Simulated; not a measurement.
A free-standing 1T monolayer of ZrS2, relaxed with r2SCAN. In-plane lattice: a = 3.693 Å, b = 3.693 Å, γ = 120.0°; thickness between the outer nuclei 2.87 Å. Around Zr lie 6 S at 2.57 Å; around S lie 3 Zr at 2.57 Å.

```
CELL_PARAMETERS angstrom
3.69273 0.00000 0.00000
-1.84636 3.19800 0.00000
0.00000 0.00000 30.43694
ATOMIC_POSITIONS crystal
Zr 0.00000 0.00000 0.29569
S 0.33333 0.66667 0.34284
S 0.66667 0.33333 0.24854
```
The sheet repeats along a and b alone.

The questions ask for values computed with a PAW code on this geometry. These are computed values for a non-magnetic cell that may be hypothetical; none is a measurement.

Given (12×12×1 mesh): With r2SCAN the valence top lies at Γ and the conduction bottom at M, 1.59 eV higher; the smallest vertical gap, at Γ, is 2.03 eV.

Task: How does the gap change from r2SCAN to PBE (12×12×1)?

Result: The PBE gap is indirect, 1.25 eV (Γ to M), below the direct gap of 1.70 eV at Γ. The gap differs by -0.34 eV from r2SCAN's.

Task: What does HSE06 give for the gap (6×6×1 mesh)?

Result: With HSE06 the valence top lies at Γ and the conduction bottom at M, 2.08 eV higher; the smallest vertical gap, at Γ, is 2.61 eV. The gap differs by +0.49 eV from r2SCAN's.

Task: Estimate the gap with HSE06+SOC on 6×6×1.

Result: HSE06+SOC gives an indirect gap of 2.03 eV, from Γ to M; the least direct gap is 2.55 eV at Γ. Spin-orbit coupling itself accounts for -0.05 eV. The gap differs by +0.44 eV from r2SCAN's.

Task: Estimate the gap with r2SCAN0 on 6×6×1.

Result: r2SCAN0 gives an indirect gap of 3.00 eV, from Γ to M; the least direct gap is 3.53 eV at Γ. The gap differs by +1.41 eV from r2SCAN's.

Task: Order these levels by the gap that they give, smallest first.
A. PBE0
B. HSE06
C. LDA
D. r2SCAN0
E. r2SCANh
F. PBE
G. r2SCAN

Result: C (1.13 eV), F (1.25 eV), G (1.59 eV), B (2.08 eV), E (2.14 eV), A (2.76 eV), D (3.00 eV).

Only the levels marked +SOC include spin-orbit coupling.

The meshes of the hybrids are coarse, so their gaps aren't converged to the digits shown.

Timing: 10 timed runs behind this (inputs of 3 atoms) needed 4.2 to 59 s of wall time each (median 17 s), on 2 threads of AMD EPYC 7R13 (Zen 3), plus one NVIDIA H100 GPU for 7 of the runs. Among them: LDA single point, 4.2 s on 2 threads; PBE relaxation, 6.7 s on one NVIDIA H100 GPU, with 2 threads; r2SCAN relaxation, 8 s on one NVIDIA H100 GPU, with 2 threads; PBE0 single point, 25 s on one NVIDIA H100 GPU, with 2 threads; HSE06 single point, 27 s on one NVIDIA H100 GPU, with 2 threads; r2SCAN0 single point, 59 s on one NVIDIA H100 GPU, with 2 threads. Each time covers all that its run computed. The hosts were shared with other jobs. The program was a development build.
